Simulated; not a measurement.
**Mo2C: from a guess to a relaxed structure**

The task: take a trial cell of Mo2C to zero force and stress.

Computed with an electronic-structure code (DFT PBE, scalar-relativistic, plane waves, PAW, unless a step's input says otherwise).

**1. The starting structure**

It takes space group P6/mmm (No. 191, hexagonal). The conventional cell has a = 3.211 Å, b = 3.211 Å, c = 6.307 Å, α = 90.00°, β = 90.00°, γ = 120.00°. Around Mo (site symmetry 6mm) lie 1 C at 1.92 Å. C (site symmetry 6/mmm) is surrounded by 2 Mo at 1.92 Å.

Structure file:

```cif
data_structure
_symmetry_space_group_name_H-M 'P 1'
_symmetry_Int_Tables_number 1
_cell_length_a 3.2107
_cell_length_b 3.2107
_cell_length_c 6.3068
_cell_angle_alpha 90.000
_cell_angle_beta 90.000
_cell_angle_gamma 120.000
_cell_volume 56.30
loop_
_atom_site_label
_atom_site_type_symbol
_atom_site_fract_x
_atom_site_fract_y
_atom_site_fract_z
_atom_site_occupancy
Mo1 Mo 0.00000 0.00000 0.19634 1
Mo2 Mo 0.00000 0.00000 0.80366 1
C1 C 0.00000 0.00000 0.50000 1
```

A structure generator made this guess: random cell by space group and Wyckoff sites (P6/mmm, No. 191). Its size is a rough estimate.

**2. A first look at the guess**

The input, input.yaml:

```yaml
crystal:
  lattice:
    - [3.21073208, 0.0, 0.0]
    - [-1.60536604, 2.78057554, 0.0]
    - [0.0, 0.0, 6.3067675]
  atoms:
    - { symbol: Mo, position: [0.0, 0.0, 0.19634063] }
    - { symbol: Mo, position: [0.0, 0.0, 0.80365937] }
    - { symbol: C, position: [0.0, 0.0, 0.5] }
basis:
  ecutwfc: 420
kpoints:
  mp_grid: { grid: [6, 6, 4] }
hamiltonian:
  xc: pbe
scf:
  occupations: { method: gaussian, width: 0.1 }
  lower_state_search: "off"
output:
  forces: true
  stress: true
  eigenvalues: true
```

Started as:

```sh
dft run input.yaml --threads 1 --pin off --max-ram 2560MiB --backend cpu --events-out ev --progress --plain --runs-dir out
```

Standard output, cut to the lines that bear on the results:

```text
Warning: RAYON_NUM_THREADS=1 ignored (pool sized by the plan → 1); use --threads N
[...]
Pseudopotentials: kind: paw
Pseudopotential: Mo, paw, valence charge 14, recommended cutoff 420 eV (normal), Mo.paw
Pseudopotential: C, paw, valence charge 4, recommended cutoff 420 eV (normal), C.paw
Functional definition: PBE
[...]
Crystal: 3 atoms, lattice volume = 56.305 Å³
Basis set: ecut = 420 eV, 1113 PW (Γ), exchange–correlation on 48×48×90 points (8 copies of the dense FFT grid, shifted against one another)
Bands: 20, of which v1, the nominal top of the filled ones, is band 16 counted from 1 (15 counted from 0)
Symmetry: 24 space group operations
Space group: P6/mmm (ITA 191), of the structure as read, at distance tolerance 3.8e-5 Å
k-points: 21 of 144
[...]
SCF iter   1: F=—  HF=-10157.170655 eV  |F-HF|=—  |Δ(HF+E_count)|=         —  Δρ=1.19e-2  dr2=2.41e-1  ethr=1.77e-3  ⟨swp⟩=5.2  Hψ=3986  notcnv=0  defer=3
[...]
SCF iter   7: F=-10157.147997 eV  HF=-10157.147997 eV  |F-HF|=4.63e-9  |Δ(HF+E_count)|=   1.75e-7  Δρ=5.31e-6  dr2=1.30e-8  ethr=3.13e-10  ⟨swp⟩=8.1  Hψ=1934  notcnv=0
[...]
SCF converged after 7 iterations
Free energy (F): -10157.147997 eV
[...]
E sigma→0 (E₀):  -10157.130500 eV
Entropy (-TS):   -0.034995 eV (-11.665 meV/atom)
Fermi energy:    11.288765 eV
[...]
--- Forces (eV/Å), atoms counted from 1 ---
  atom   1  Mo    -0.00000000     0.00000000     0.90501152
  atom   2  Mo     0.00000000     0.00000000    -0.90501152
  atom   3  C     -0.00000000     0.00000000     0.00000000
[...]
--- Stress (GPa, compression-positive) ---
      -21.911602       0.000000       0.000000
        0.000000     -21.911602       0.000000
        0.000000       0.000000     -15.051633
  P = ⅓ Tr σ = -19.6249 GPa (-196.249 kbar)
--- Band table (eV; the first three rows and the last of 21) ---
  k-point 0: bands = ["-49.7457", "-49.5809", "-24.5458", "-23.5512", "-23.5512", "-23.4803", "-23.4261", "-23.4261", "0.9615", "6.9253", "8.4128", "8.8271", "9.8973", "9.8973", "10.0712", "10.8080", "10.8080", "11.4850", "11.4850", "13.4110", "13.4110", "14.8122", "14.8122", "19.3288"]
[...]
```

Run time: 1.1 s. Hardware: 1 thread of Intel Xeon 6975P-C (Granite Rapids), shared host; peak memory 0.35 GiB.

From the probe: pressure -19.6 GPa, largest force 0.91 eV/Å, gap on this mesh none (metal). A cheap, loose relaxation comes first.

**3. Rough relaxation on the coarse mesh**

Edit input.yaml of step 2 so:

```diff
@@ -22 +22,6 @@
   eigenvalues: true
+relax:
+  adjacent_minimum: "off"
+  f_tol: 0.04
+  max_steps: 70
+  cell: { stress_tol: 0.4 }
```

Started as:

```sh
dft run input.yaml --threads 1 --pin off --max-ram 2560MiB --backend cpu --events-out ev --progress --plain --runs-dir out
```

Standard output:

```text
Warning: RAYON_NUM_THREADS=1 ignored (pool sized by the plan → 1); use --threads N
Engine: dft, x86_64-unknown-linux-gnu
[... 4 set-up lines as earlier in the session ...]
  parameter kappa = 0.804
  parameter beta = 0.06672455060314922
  exchange = pbe_x(kappa = kappa, mu = beta*pi^2/3)
  correlation = pbe_c(beta = beta)
Crystal: 3 atoms, lattice volume = 56.305 Å³
Basis set: ecut = 420 eV, 1113 PW (Γ), exchange–correlation on 48×48×90 points (8 copies of the dense FFT grid, shifted against one another)
Bands: 20, of which v1, the nominal top of the filled ones, is band 16 counted from 1 (15 counted from 0)
[... 2 set-up lines as earlier in the session ...]
k-points: 21 of 144
Non-local potential: Mo, projectors of the file, l = 0: 3, l = 1: 2, l = 2: 2, l = 3: 1
Non-local potential: C, projectors of the file, l = 0: 2, l = 1: 2, l = 2: 1
PAW form: soft (Blöchl's): semilocal exchange-correlation on the pseudo side does not see the compensation charge
PAW one-centre angular grid: Mo, 590 points (default); XC on 64 Gauss nodes
PAW one-centre angular grid: C, 110 points (default); XC on 64 Gauss nodes
Initial density: superposition of atomic densities (neutral atoms: chi_scale 0, normalization atom), corrected by the library's trained network
Initial wavefunctions: pseudopotential atomic-orbital guess
Functional: x = pbe(κ = 0.804, μ = 0.2195149727645171), c = pbe(β = 0.06672455060314922)
SCF iter   1: F=—  HF=-10157.170655 eV  |F-HF|=—  |Δ(HF+E_count)|=         —  Δρ=1.19e-2  dr2=2.41e-1  ethr=1.77e-3  ⟨swp⟩=5.2  Hψ=3986  notcnv=0  defer=3
automatic band count: the SCF goes on with 24 bands, as 20 were too few: the levels above may hold too much charge
preconditioner: auto → Kerker (q_TF=auto, 2.483 Å⁻¹)  [metal: Δε(μ)=0.004 eV  Ē_g=6.060 eV  σ=0.100 eV  W_gap=0.02  n_scr=22 (ndim 8)  ℏωp=19.8 eV  f_vac=0.000  D(μ)=6.77/eV (n_scr^D=110)]
SCF iter   2: F=—  HF=-10157.155710 eV  |F-HF|=—  |Δ(HF+E_count)|=   1.49e-2  Δρ=6.30e-3  dr2=7.78e-2  ethr=7.55e-4  ⟨swp⟩=1.0  Hψ=672  notcnv=0  defer=3
SCF iter   3: F=—  HF=-10157.148182 eV  |F-HF|=—  |Δ(HF+E_count)|=   7.53e-3  Δρ=1.01e-3  dr2=1.23e-3  ethr=2.43e-4  ⟨swp⟩=1.5  Hψ=490  notcnv=0  defer=3
SCF iter   4: F=—  HF=-10157.147994 eV  |F-HF|=—  |Δ(HF+E_count)|=   1.88e-4  Δρ=3.39e-4  dr2=6.53e-5  ethr=3.84e-6  ⟨swp⟩=2.0  Hψ=617  notcnv=0  defer=3
SCF iter   5: F=—  HF=-10157.147993 eV  |F-HF|=—  |Δ(HF+E_count)|=   4.00e-7  Δρ=1.02e-4  dr2=5.66e-6  ethr=2.04e-7  ⟨swp⟩=2.5  Hψ=679  notcnv=0  defer=3
SCF iter   6: F=—  HF=-10157.147997 eV  |F-HF|=—  |Δ(HF+E_count)|=   3.67e-6  Δρ=2.22e-5  dr2=2.61e-7  ethr=1.77e-8  ⟨swp⟩=2.0  Hψ=628  notcnv=0  defer=3
SCF iter   7: F=-10157.147997 eV  HF=-10157.147997 eV  |F-HF|=4.63e-9  |Δ(HF+E_count)|=   1.75e-7  Δρ=5.30e-6  dr2=1.29e-8  ethr=3.13e-10  ⟨swp⟩=8.1  Hψ=1934  notcnv=0
SCF 1 converged in 7 iterations: F = -10157.147997 eV  dr2 = 1.29e-8
relax step   1: F+E_penalty+E_count = -10157.14799706 eV  Δ(F+E_penalty+E_count) = +0.000e0 eV  max|allowed force component| = 9.050e-1 eV/Å  Δτ_max = 0.0000 Å  P = -19.625 GPa  Ω = 56.305 Å³  (7 SCF iters, dr2 threshold 1.00e-7 eV, accepted)
Crystal: 3 atoms, lattice volume = 50.370 Å³
Basis set: ecut = 420 eV, 993 PW (Γ), exchange–correlation on 48×48×90 points (8 copies of the dense FFT grid, shifted against one another)
Bands: 24, of which v1, the nominal top of the filled ones, is band 16 counted from 1 (15 counted from 0)
Initial density: handed on by an earlier stage of this run
Initial wavefunctions: those handed on with the density
iter 1 solved again at ethr=3.93e-4 eV; its pass at ethr=3.10e-3 eV (dr2=1.26e-1 eV) is discarded
SCF iter   1: F=—  HF=-10157.862939 eV  |F-HF|=—  |Δ(HF+E_count)|=         —  Δρ=1.22e-2  dr2=1.25e-1  ethr=3.93e-4  ⟨swp⟩=1.0  Hψ=2918  notcnv=0
preconditioner: auto → Kerker (q_TF=auto, 2.530 Å⁻¹)  [metal: Δε(μ)=0.023 eV  Ē_g=6.643 eV  σ=0.100 eV  W_gap=0.13  n_scr=10 (ndim 8)  ℏωp=20.9 eV  f_vac=0.000  D(μ)=6.53/eV (n_scr^D=98)]
SCF iter   2: F=—  HF=-10157.852526 eV  |F-HF|=—  |Δ(HF+E_count)|=   1.04e-2  Δρ=6.65e-3  dr2=3.44e-2  ethr=3.89e-4  ⟨swp⟩=1.0  Hψ=504  notcnv=0
SCF iter   3: F=—  HF=-10157.848526 eV  |F-HF|=—  |Δ(HF+E_count)|=   4.00e-3  Δρ=8.25e-4  dr2=3.04e-4  ethr=1.07e-4  ⟨swp⟩=1.3  Hψ=510  notcnv=0
SCF iter   4: F=—  HF=-10157.848505 eV  |F-HF|=—  |Δ(HF+E_count)|=   2.12e-5  Δρ=1.91e-4  dr2=4.93e-5  ethr=9.51e-7  ⟨swp⟩=2.3  Hψ=661  notcnv=0
SCF iter   5: F=—  HF=-10157.848487 eV  |F-HF|=—  |Δ(HF+E_count)|=   1.77e-5  Δρ=5.73e-5  dr2=4.46e-6  ethr=1.54e-7  ⟨swp⟩=2.2  Hψ=667  notcnv=0
SCF iter   6: F=-10157.848487 eV  HF=-10157.848487 eV  |F-HF|=1.23e-8  |Δ(HF+E_count)|=   1.70e-8  Δρ=1.65e-5  dr2=1.94e-7  ethr=9.37e-10  ⟨swp⟩=3.3  Hψ=1778  notcnv=0
SCF 2 converged in 6 iterations: F = -10157.848487 eV  dr2 = 1.94e-7
relax step   2: F+E_penalty+E_count = -10157.84848745 eV  Δ(F+E_penalty+E_count) = -7.005e-1 eV  max|allowed force component| = 6.746e-1 eV/Å  Δτ_max = 0.0092 Å  P = -11.949 GPa  Ω = 50.370 Å³  energy of the carried Pulay correction = +4.130e-3 eV  (6 SCF iters, dr2 threshold 3.00e-7 eV, accepted)
Crystal: 3 atoms, lattice volume = 45.073 Å³
Basis set: ecut = 420 eV, 909 PW (Γ), exchange–correlation on 48×48×90 points (8 copies of the dense FFT grid, shifted against one another)
iter 1 solved again at ethr=1.59e-4 eV; its pass at ethr=3.10e-3 eV (dr2=5.10e-2 eV) is discarded
SCF iter   1: F=—  HF=-10158.254945 eV  |F-HF|=—  |Δ(HF+E_count)|=         —  Δρ=9.54e-3  dr2=5.03e-2  ethr=1.59e-4  ⟨swp⟩=1.1  Hψ=2959  notcnv=0
preconditioner: auto → Kerker (q_TF=auto, 2.577 Å⁻¹)  [metal: Δε(μ)=0.016 eV  Ē_g=7.179 eV  σ=0.100 eV  W_gap=0.09  n_scr=10 (ndim 8)  ℏωp=22.1 eV  f_vac=0.000  D(μ)=5.50/eV (n_scr^D=68)]
SCF iter   2: F=—  HF=-10158.249968 eV  |F-HF|=—  |Δ(HF+E_count)|=   4.98e-3  Δρ=5.37e-3  dr2=1.57e-2  ethr=1.57e-4  ⟨swp⟩=1.0  Hψ=504  notcnv=0
SCF iter   3: F=—  HF=-10158.248055 eV  |F-HF|=—  |Δ(HF+E_count)|=   1.91e-3  Δρ=7.34e-4  dr2=2.12e-4  ethr=4.91e-5  ⟨swp⟩=1.0  Hψ=505  notcnv=0
SCF iter   4: F=—  HF=-10158.248080 eV  |F-HF|=—  |Δ(HF+E_count)|=   2.51e-5  Δρ=1.89e-4  dr2=2.57e-5  ethr=6.63e-7  ⟨swp⟩=2.0  Hψ=664  notcnv=0
SCF iter   5: F=—  HF=-10158.248082 eV  |F-HF|=—  |Δ(HF+E_count)|=   1.25e-6  Δρ=4.39e-5  dr2=1.12e-6  ethr=8.02e-8  ⟨swp⟩=2.0  Hψ=671  notcnv=0
SCF iter   6: F=-10158.248082 eV  HF=-10158.248082 eV  |F-HF|=6.66e-8  |Δ(HF+E_count)|=   3.59e-8  Δρ=1.36e-5  dr2=1.51e-7  ethr=9.37e-10  ⟨swp⟩=5.1  Hψ=2026  notcnv=0
SCF 3 converged in 6 iterations: F = -10158.248082 eV  dr2 = 1.51e-7
relax step   3: F+E_penalty+E_count = -10158.24808160 eV  Δ(F+E_penalty+E_count) = -3.996e-1 eV  max|allowed force component| = 5.538e-1 eV/Å  Δτ_max = 0.0134 Å  P = -0.424 GPa  Ω = 45.073 Å³  energy of the carried Pulay correction = +8.227e-3 eV  (6 SCF iters, dr2 threshold 3.00e-7 eV, accepted)
[... 11 lines left out ...]
relax step   4: F+E_penalty+E_count = -10158.43776020 eV  Δ(F+E_penalty+E_count) = -1.897e-1 eV  max|allowed force component| = 4.565e-1 eV/Å  Δτ_max = 0.0429 Å  P = +2.414 GPa  Ω = 43.715 Å³  energy of the carried Pulay correction = +9.347e-3 eV  (6 SCF iters, dr2 threshold 3.00e-7 eV, accepted)
[... 12 lines left out ...]
relax step   5: F+E_penalty+E_count = -10158.47880519 eV  Δ(F+E_penalty+E_count) = -4.104e-2 eV  max|allowed force component| = 4.376e-3 eV/Å  Δτ_max = 0.0358 Å  P = +0.767 GPa  Ω = 44.440 Å³  energy of the carried Pulay correction = +8.745e-3 eV  (7 SCF iters, dr2 threshold 3.00e-7 eV, accepted)
[... 12 lines left out ...]
relax step   6: F+E_penalty+E_count = -10158.49910293 eV  Δ(F+E_penalty+E_count) = -2.030e-2 eV  max|allowed force component| = 2.326e-1 eV/Å  Δτ_max = 0.0240 Å  P = +1.393 GPa  Ω = 44.419 Å³  energy of the carried Pulay correction = +8.762e-3 eV  (6 SCF iters, dr2 threshold 3.00e-7 eV, accepted)
[... 11 lines left out ...]
relax step   7: F+E_penalty+E_count = -10158.49939013 eV  Δ(F+E_penalty+E_count) = -2.872e-4 eV  max|allowed force component| = 1.599e-1 eV/Å  Δτ_max = 0.0229 Å  P = +0.362 GPa  Ω = 44.601 Å³  energy of the carried Pulay correction = +8.612e-3 eV  (6 SCF iters, dr2 threshold 3.00e-7 eV, accepted)
[... 11 lines left out ...]
relax step   8: F+E_penalty+E_count = -10158.50865514 eV  Δ(F+E_penalty+E_count) = -9.265e-3 eV  max|allowed force component| = 3.411e-2 eV/Å  Δτ_max = 0.0130 Å  P = -0.367 GPa  Ω = 44.782 Å³  energy of the carried Pulay correction = +8.464e-3 eV  (6 SCF iters, dr2 threshold 3.00e-7 eV, accepted)
[... 11 lines left out ...]
relax step   9: F+E_penalty+E_count = -10158.50935172 eV  Δ(F+E_penalty+E_count) = -6.966e-4 eV  max|allowed force component| = 2.333e-2 eV/Å  Δτ_max = 0.0016 Å  P = +0.067 GPa  Ω = 44.661 Å³  energy of the carried Pulay correction = +8.563e-3 eV  (6 SCF iters, dr2 threshold 3.00e-7 eV, accepted)
Basis set: ecut = 420 eV, 863 PW (Γ), exchange–correlation on 40×40×96 points (8 copies of the dense FFT grid, shifted against one another)
Initial wavefunctions: pseudopotential atomic-orbital guess (no wavefunctions were taken with the density)
iter 1 solved again at ethr=8.86e-8 eV; its pass at ethr=3.10e-3 eV (dr2=2.84e-5 eV) is discarded
SCF iter   1: F=—  HF=-10158.508013 eV  |F-HF|=—  |Δ(HF+E_count)|=         —  Δρ=4.38e-4  dr2=9.72e-6  ethr=8.86e-8  ⟨swp⟩=2.4  Hψ=3383  notcnv=0
preconditioner: auto → none  [insulator: Δε(μ)=0.138 eV  Ē_g=7.052 eV  σ=0.100 eV  W_gap=0.56  n_scr=4 (ndim 8)  ℏωp=22.2 eV  f_vac=0.000  D(μ)=2.27/eV (n_scr^D=24)  ε∞_Penn≈10.9]
SCF iter   2: F=—  HF=-10158.508043 eV  |F-HF|=—  |Δ(HF+E_count)|=   3.09e-5  Δρ=2.16e-4  dr2=2.13e-6  ethr=3.04e-8  ⟨swp⟩=2.8  Hψ=718  notcnv=0
SCF iter   3: F=—  HF=-10158.508050 eV  |F-HF|=—  |Δ(HF+E_count)|=   6.71e-6  Δρ=2.65e-5  dr2=1.10e-6  ethr=6.65e-9  ⟨swp⟩=2.0  Hψ=679  notcnv=0
SCF iter   4: F=—  HF=-10158.508050 eV  |F-HF|=—  |Δ(HF+E_count)|=   1.19e-7  Δρ=1.38e-5  dr2=1.95e-8  ethr=3.45e-9  ⟨swp⟩=2.0  Hψ=618  notcnv=0
iter 5 did not close the SCF: its close was put off for the readings that it lacked (scf_convergence_deferred on its scf_iter line)
SCF iter   5: F=-10158.508050 eV  HF=-10158.508050 eV  |F-HF|=7.99e-10  |Δ(HF+E_count)|=   4.60e-8  Δρ=2.19e-6  dr2=4.80e-10  ethr=6.10e-11  ⟨swp⟩=2.0  Hψ=679  notcnv=0
SCF iter   6: F=-10158.508050 eV  HF=-10158.508050 eV  |F-HF|=6.73e-11  |Δ(HF+E_count)|=  9.08e-10  Δρ=3.11e-7  dr2=8.92e-11  ethr=1.50e-12  ⟨swp⟩=1.7  Hψ=1571  notcnv=0
SCF 10 converged in 6 iterations: F = -10158.508050 eV  dr2 = 8.92e-11
relax step  10: F+E_penalty+E_count = -10158.50805013 eV  Δ(F+E_penalty+E_count) = +1.302e-3 eV  max|allowed force component| = 2.387e-2 eV/Å  Δτ_max = 0.0000 Å  P = +0.042 GPa  Ω = 44.661 Å³  stress off target by 3.54e-1 GPa  SCF on the basis re-selected at this cell (its energy is not comparable with the rows above)  (6 SCF iters)
basis re-selected at this cell: Δ(F+E_penalty+E_count) = +1.302e-3 eV, ΔP = -0.025 GPa vs the last step (what re-selecting the basis moved, of the pressure what is left beyond the Pulay correction that the steps carried, after the strain that the cell walked since its last selection, with what the two solves' SCF thresholds leave and, on support functions, any second-order correction that the steps lacked; it is no measure of the basis error at this ecutwfc). The dense FFT grid was sized anew with the basis: this SCF ran on 20×20×48 points, the steps before it on 24×24×45, so part of this shift can come from that change (see relax.cell in the input reference). This SCF's stress stands 3.54e-1 GPa from its target on what of the cell is left free (relax.cell.stress_tol is 4.00e-1 GPa) and its largest allowed force component is 2.39e-2 eV/Å (relax.f_tol is 4.00e-2 eV/Å): within both
SCF converged after 6 iterations
Free energy (F): -10158.508050 eV
Harris-Foulkes:  -10158.508050 eV  (|F-HF|=6.73e-11)
Internal energy: -10158.496700 eV  (E = F + TS)
E sigma→0 (E₀):  -10158.502375 eV
Entropy (-TS):   -0.011350 eV (-3.783 meV/atom)
Fermi energy:    15.469019 eV
--- Per-component energies (eV) ---
  E_band       = -219.826012
  E_kinetic    = 965.166954
  E_local      = -2127.465646  (includes V_loc(G=0)·N_el)
  E_nonlocal   = 316.984329
  E_hartree    = 716.796480
  E_xc         = -411.833837
  E_vxc        = -513.250766  (∫ρ·V_xc dr)
  E_paw        = -6501.826464  (= ΣΔE_a)
  E_vpaw       = -294.853832  (= ΣTr[D̂ρ^β])
  E_aug_tail   = 0.000094  (compensation charges beyond the density's cutoff)
  E_ewald      = -3116.318609
  E_smearing   = -0.011350  (= −TS)
  E_closure    = -0.000000  (closes the sum)
  Σ components = -10158.508050   (vs F -10158.508050, Δ=0.00e0)
--- Forces (eV/Å), atoms counted from 1 ---
  atom   1  Mo    -0.00000000    -0.00000000    -0.02387404
  atom   2  Mo     0.00000000     0.00000000     0.02387404
  atom   3  C      0.00000000    -0.00000000     0.00000000
  max |Σ_I F_I| component: 3.47e-18 eV/Å
--- Stress (GPa, compression-positive) ---
       -0.113554      -0.000000       0.000000
       -0.000000      -0.113554      -0.000000
        0.000000      -0.000000       0.353916
  P = ⅓ Tr σ = 0.0423 GPa (0.423 kbar)
--- Band table (eV; the first three rows and the last of 21) ---
  k-point 0: bands = ["-45.3567", "-45.3316", "-19.8177", "-19.5419", "-18.7157", "-18.7157", "-18.6952", "-18.6952", "4.0429", "10.3001", "11.1198", "11.7621", "12.8814", "15.0274", "15.0274", "15.2204", "15.2204", "15.9361", "15.9361", "18.1160", "18.1160", "20.7981", "20.7981", "24.4527"]
  k-point 1: bands = ["-45.3567", "-45.3317", "-19.8076", "-19.5526", "-18.7147", "-18.7147", "-18.6962", "-18.6962", "4.1349", "9.9672", "11.0701", "11.1151", "14.1882", "15.0395", "15.0395", "15.2075", "15.2075", "16.0710", "16.0710", "17.7746", "17.7746", "21.0735", "21.0735", "23.2796"]
  k-point 2: bands = ["-45.3567", "-45.3317", "-19.7966", "-19.5643", "-18.7136", "-18.7136", "-18.6973", "-18.6973", "4.2341", "9.5557", "10.8970", "11.1101", "15.0538", "15.0538", "15.1254", "15.1925", "15.1925", "16.2583", "16.2583", "17.4165", "17.4165", "21.3160", "21.3160", "22.3447"]
  k-point 20: bands = ["-45.1382", "-45.1150", "-19.5722", "-19.5674", "-19.5674", "-19.5413", "-19.5413", "-19.3594", "7.3116", "11.6897", "11.6897", "11.7814", "13.2176", "13.2176", "14.6116", "14.6116", "15.1095", "15.1095", "18.7606", "18.7606", "20.0586", "20.3421", "23.7896", "24.4456"]
--- Relaxed structure (9 steps of the walk, 9 accepted, 1 SCFs on fresh bases) ---
  F+E_penalty+E_count = -10158.50805013 eV   max|allowed force component| = 2.387e-2 eV/Å   (the final SCF, on the basis selected at the relaxed cell)
  cell:  # Å, volume = 44.6612 Å³
    - [2.7651332821484176, -2.6895936249252527e-32, 4.119101692246759e-18]
    - [-1.3825666410742088, 2.3946756671903735, -2.059550846123381e-18]
    - [8.091057136727812e-18, -4.2254293805156854e-33, 6.744780425791876]
  atoms:
    - { symbol: Mo, position: [-7.887452009855053e-19, -6.720444309270938e-35, 0.21804139261943795] }
    - { symbol: Mo, position: [7.887452009855052e-19, 7.132298869937531e-35, 0.7819586073805618] }
    - { symbol: C, position: [0.0, -4.1185456066657565e-36, 0.5] }
```

It took 9.3 s on 1 thread of Intel Xeon 6975P-C (Granite Rapids), shared host; peak memory 0.36 GiB.

The steps of the relaxation:

| step | E - E(step 1) (eV/cell) | largest force component (eV/Å) | pressure (GPa) | volume (Å³) |
| --- | --- | --- | --- | --- |
| 1 | 0.0000 | 0.9050 | -19.62 | 56.30 |
| 2 | -0.7005 | 0.6746 | -11.95 | 50.37 |
| 3 | -1.1001 | 0.5538 | -0.42 | 45.07 |
| 4 | -1.2898 | 0.4565 | 2.41 | 43.71 |
| 5 | -1.3308 | 0.0044 | 0.77 | 44.44 |
| 6 | -1.3511 | 0.2326 | 1.39 | 44.42 |
| 7 | -1.3514 | 0.1599 | 0.36 | 44.60 |
| 8 | -1.3607 | 0.0341 | -0.37 | 44.78 |
| 9 | -1.3614 | 0.0233 | 0.07 | 44.66 |
| 10 | -1.3601 | 0.0239 | 0.04 | 44.66 |

Step 1 is the start. Step 10 repeats the geometry before it on a plane-wave basis chosen anew for that cell, so its energy need not be comparable with the rows above.

|  | before | after | change |
| --- | --- | --- | --- |
| a (Å) | 3.211 | 2.765 | -13.9 % |
| b (Å) | 3.211 | 2.765 | -13.9 % |
| c (Å) | 6.307 | 6.745 | +6.9 % |
| volume (Å³/atom) | 18.77 | 14.89 | -20.7 % |
| shortest distance (Å) | 1.915 | 1.902 | -0.7 % |
| space group (0.01 Å) | P6/mmm | P6/mmm | same |

Forces and stress were held to the start's 24 operations: a distortion of lower symmetry was not tested.

(Continued in part 2 of 2.)
